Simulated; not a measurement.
A 12-atom cell of Mg3CdF8 built on the fluorite structure (relaxed group Cmmm): a single-point calculation (PBE+SOC). The cell was relaxed beforehand with r2SCAN.

```yaml
crystal:
  lattice:
    - [3.5621955375, -5.0799741552, 0.0]
    - [3.5621955375, 5.0799741552, 0.0]
    - [0.0, 0.0, 3.5653880157]
  atoms:
    - { symbol: Mg, position: [0.0, 0.5, 0.0] }
    - { symbol: F, position: [0.3915460777, 0.1330330415, 0.5] }
    - { symbol: F, position: [0.1330330415, 0.3915460777, 0.5] }
    - { symbol: Mg, position: [0.5, 0.5, 0.5] }
    - { symbol: F, position: [0.8602686837, 0.1397313163, 0.0] }
    - { symbol: F, position: [0.6205171134, 0.3794828866, 0.0] }
    - { symbol: Cd, position: [0.0, 0.0, 0.5] }
    - { symbol: F, position: [0.3794828866, 0.6205171134, 0.0] }
    - { symbol: F, position: [0.1397313163, 0.8602686837, 0.0] }
    - { symbol: Mg, position: [0.5, 0.0, 0.0] }
    - { symbol: F, position: [0.8669669585, 0.6084539223, 0.5] }
    - { symbol: F, position: [0.6084539223, 0.8669669585, 0.5] }
kpoints:
  mp_grid: { grid: [4, 4, 8] }
  band_path:
    path:
      - [0.0, 0.0, 0.0]
      - [-0.5, 0.5, 0.0]
      - [-0.3729284806, 0.6270715194, 0.0]
      - [0.3729284806, 0.3729284806, 0.0]
      - [0.0, 0.0, 0.5]
      - [0.3729284806, 0.3729284806, 0.5]
      - [-0.3729284806, 0.6270715194, 0.5]
      - [-0.5, 0.5, 0.5]
      - [0.0, 0.5, 0.0]
      - [0.28125, 0.28125, -0.5]
    npoints: 1
hamiltonian:
  xc: pbe
scf:
  occupations: { method: fixed }
  n_extra_bands: 14
magnetization:
  noncollinear: true
  spin_orbit: true
output:
  forces: true
  stress: true
  eigenvalues: true
```

The output follows, shortened, with numbered blanks.
```
scf.n_extra_bands = 14 over 106 filled bands (N_el = 106.0): the run solves 120 bands
Functional definition: PBE
Crystal: 12 atoms, lattice volume = 129.038 Å³
[1]
Symmetry: 8 space group operations + 8 with time reversal
Magnetic group: BNS 65.482 (UNI 580)
k-points: 35 of 128
Free energy (F): -20509.831063 eV
[2]
--- Per-component energies (eV) ---
  E_band       = -1626.186955
  E_kinetic    = 2402.815251
  E_local      = -11743.139596
  E_nonlocal   = 908.042251
  E_hartree    = 4564.205937
  E_xc         = -907.512734
  E_vxc        = -1159.269232
  E_paw        = -6573.513131
  E_vpaw       = -1163.061020
  E_ewald      = -9160.745627
--- Forces (eV/Å), atoms counted from 1 ---
  atom   1  Mg      0.00000      0.00000      0.00000
  atom   2  F       0.04856    -0.03822      0.00000
  atom   3  F       0.04856      0.03822      0.00000
  atom   4  Mg      0.00000      0.00000      0.00000
  atom   5  F       0.00000      0.07321      0.00000
  atom   6  F       0.00000    -0.00626      0.00000
  atom   7  Cd      0.00000      0.00000      0.00000
  atom   8  F       0.00000      0.00626      0.00000
  atom   9  F       0.00000    -0.07321      0.00000
  atom  10  Mg      0.00000      0.00000      0.00000
  atom  11  F     -0.04856    -0.03822      0.00000
  atom  12  F     -0.04856      0.03822      0.00000
--- Stress (GPa, compression-positive) ---
[3]
--- Band table (eV; the first three rows and the last of 35) ---
[4]
```

The rows of the band table are 0: (0, 0, 0) = Γ, 1: (0, 0, 1/8), 2: (0, 0, 1/4), 34: (-1/2, -1/2, -1/2) = T.

Question: Fill in the blanks. They hold the Fermi energy and the band table, the stress, cutoff and plane waves at Γ.

Answer:
```
[1]
Basis set: ecut = 420 eV, 2501 PW (Γ)
[2]
Fermi energy:    4.990356 eV
[3]
        5.342569       0.000000       0.000000
        0.000000       5.358438       0.000000
        0.000000       0.000000       5.250577
  P = ⅓ Tr σ = 5.3172 GPa (53.172 kbar)
[4]
  k-point 0: bands = […, 4.2979, 4.2979, 4.6973, 4.6973, 4.8313, 4.8313, 4.8978, 4.8978, 9.8513, 9.8513, 14.2342, 14.2342, 14.9024, 14.9024, …]
  k-point 1: bands = […, 4.2446, 4.2446, 4.5491, 4.5491, 4.7870, 4.7870, 4.8982, 4.8982, 10.1882, 10.1882, 14.3588, 14.3588, 15.0580, 15.0580, …]
  k-point 2: bands = […, 4.4702, 4.4702, 4.5364, 4.5364, 4.7034, 4.7034, 4.8899, 4.8899, 11.0220, 11.0220, 14.6291, 14.6291, 15.5159, 15.5159, …]
  k-point 34: bands = […, 4.8100, 4.8100, 4.8541, 4.8541, 4.8698, 4.8698, 4.9011, 4.9011, 12.8305, 12.8305, 14.4489, 14.4489, 15.8691, 15.8691, …]
```
The trailing digits, and the zero of the energies, depend on the potentials and thresholds.

The PBE+SOC gap is indirect, 4.86 eV (Z–A₀ (0.75 of the way from Z) to Γ), below the direct gap of 4.95 eV at Γ. The gap is the least over the mesh and the extra points. The mean pressure at these positions is +5.32 GPa, compression counted positive. The largest force is 0.07 eV/Å.

It took 8.5 s on 1 × NVIDIA H100 80GB HBM3 with 2 threads of AMD EPYC 7R13 Processor (Zen 3) (shared host), load about 1.1 per core; peak host memory 1.4 GiB.

No magnetic order and no zero-point or thermal motion; the cell was built from a prototype and may be hypothetical.
